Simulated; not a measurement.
Computed with an electronic-structure code, DFT PBE, scalar-relativistic, plane waves, PAW. All cells share a 420 eV cutoff and Γ-centred k meshes spaced about 0.3 Å⁻¹ or finer (0.25 for metals, 2π included). No spin polarisation in the final relaxations.

Temperature and zero-point effects are left out. All come from trial cells, and lower structures may exist.

Question: Order these relaxed structures of ScAgSbCl by energy, lowest first, with the energy over the lowest of them.
A.

```
CELL_PARAMETERS angstrom
4.16913 0.00000 0.00000
0.00000 4.16913 0.00000
0.00000 0.00000 5.55095
ATOMIC_POSITIONS crystal
Sc 0.00000 0.00000 0.90055
Ag 0.50000 0.50000 0.28683
Sb 0.50000 0.50000 0.79723
Cl 0.00000 0.00000 0.34471
```

B.

```
CELL_PARAMETERS angstrom
4.20502 0.00000 0.00000
0.00000 4.20502 0.00000
0.00000 0.00000 9.61479
ATOMIC_POSITIONS crystal
Sc 0.50000 0.00000 0.18798
Sc 0.00000 0.50000 0.81202
Ag 0.50000 0.50000 0.50000
Ag 0.00000 0.00000 0.50000
Sb 0.50000 0.00000 0.70719
Sb 0.00000 0.50000 0.29281
Cl 0.50000 0.50000 0.00000
Cl 0.00000 0.00000 0.00000
```

C.

```
CELL_PARAMETERS angstrom
4.16586 0.00000 0.00000
-2.08293 3.60774 0.00000
0.00000 0.00000 7.50463
ATOMIC_POSITIONS crystal
Sc 0.66667 0.33333 0.57317
Ag 0.66667 0.33333 0.17414
Sb 0.00000 0.00000 0.35401
Cl 0.33333 0.66667 0.76042
```

D.

```
CELL_PARAMETERS angstrom
2.11907 1.22344 13.57471
-2.11907 1.22344 13.57471
0.00000 -2.44689 13.57471
ATOMIC_POSITIONS crystal
Sc 0.40942 0.40942 0.40942
Sc 0.59058 0.59058 0.59058
Ag 0.18571 0.18571 0.18571
Ag 0.81429 0.81429 0.81429
Sb 0.88607 0.88607 0.88607
Sb 0.11393 0.11393 0.11393
Cl 0.29074 0.29074 0.29074
Cl 0.70926 0.70926 0.70926
```

Answer: D (0 meV/atom), B (39 meV/atom), A (126 meV/atom), C (142 meV/atom). Forms: D R-3m; B P4/nmm; A P4mm; C P3m1. Counting Ag, Sb or Sc atoms around Cl (for each partner element, those within 1.25 times its shortest distance or 1.15 times the sum of covalent radii, where it is the nearest in units of that sum or under 1.3; a plus sign parts groups by distance over the sum of covalent radii): D has Cl 3; B has Cl 4; A has Cl 1+5; C has Cl 3.

No dispersion correction is applied, so the spacing and binding between layers, chains or molecules are poorly described (R-3m, P3m1), and this can change margins and order among such cells. These runs have no spin–orbit coupling, which can matter for Sb. With atoms moved at random, R-3m and P4/nmm came back. Without a clear test, and held by symmetry: P4mm and P3m1.

Some candidate types were left out of the draw beforehand, so a known form may be missing.

Run times: 8 of the runs behind this (PBE cell relaxation; inputs of 4 to 8 atoms) needed 50 s to 4.8 min of wall time each (median 1.8 min), on one thread of Intel Xeon at 2.7 GHz. Launch command: `dft run input.yaml --threads 1 --pin off --max-ram 2560MiB --backend cpu --events-out ev --progress --plain --runs-dir out`. The hosts were shared, so the times are rough. The program was a development build.
